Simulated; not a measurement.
**A strain series on Mg₂Ge (antifluorite): epitaxial in the plane normal to [111]**

Mg₂Ge (antifluorite), relaxed with r2SCAN, then strained (epitaxial in the plane normal to [111]; changes of length per length, axes as in the cell below) with the atoms relaxed again within the symmetry that is left. It is cubic, Fm-3m (No. 225); a = 6.366 Å in the conventional setting, 21.50 Å³ an atom. Around Ge lie 8 Mg at 2.76 Å; around Mg lie 4 Ge at 2.76 Å. No spin polarisation and no zero-point or thermal motion.

```xyz
3
Lattice="0.0000 3.1831 3.1831 3.1831 0.0000 3.1831 3.1831 3.1831 0.0000" Properties=species:S:1:pos:R:3 pbc="T T T"
Ge    0.0000    0.0000    0.0000
Mg    1.5916    1.5916    1.5916
Mg    4.7747    4.7747    4.7747
```

Gaps are the least over each mesh (r2SCAN 8×8×8, HSE06 6×6×6 when unstrained) and the special points, which keep their unstrained names; stress is the change from the unstrained cell, compression positive.

| strain (%) | free normal strain (%) | gap, r2SCAN (eV) | gap, HSE06 (eV) | edges, HSE06 | in-plane stress, r2SCAN (GPa) | energy rise, r2SCAN (meV/atom) |
| --- | --- | --- | --- | --- | --- | --- |
| -1.0 | +0.39 | 0.390 | 0.466 | Γ → X | +1.42 | 1.9 |
| 0.0 | 0.00 | 0.438 | 0.512 | Γ → X | 0.00 | 0.0 |
| +2.32 | -0.90 | 0.322 | 0.396 | Γ → X | -2.78 | 9.1 |
| +5.19 | -1.88 | 0.139 | 0.212 | Γ → X | -5.46 | 42.3 |

Between zero and the nearest strains the slope of the HSE06 gap against strain is +0.046 eV per percent for negative and -0.050 for positive strain; it falls either way, as happens when edge states split or other valleys take over.

Spin-orbit coupling is left out.

The meshes of the hybrids are coarse, so their gaps aren't converged to the digits shown.

Wall-clock times with 3 atoms in the input: r2SCAN single point (4 runs), 1.4 to 4.6 s each; HSE06 single point (4 runs), 25 to 54 s each. They ran on 4 threads of Intel Xeon 6975P-C (Granite Rapids), where recorded. Launch command of the longest: `dft run input.yaml --threads 4 --pin off --max-ram 3686MiB --backend cpu --events-out ev --progress --plain --runs-dir out`. The times give a sense of scale, and aren't a controlled comparison. Some hosts were shared, so the times are rough. The program was a development build.
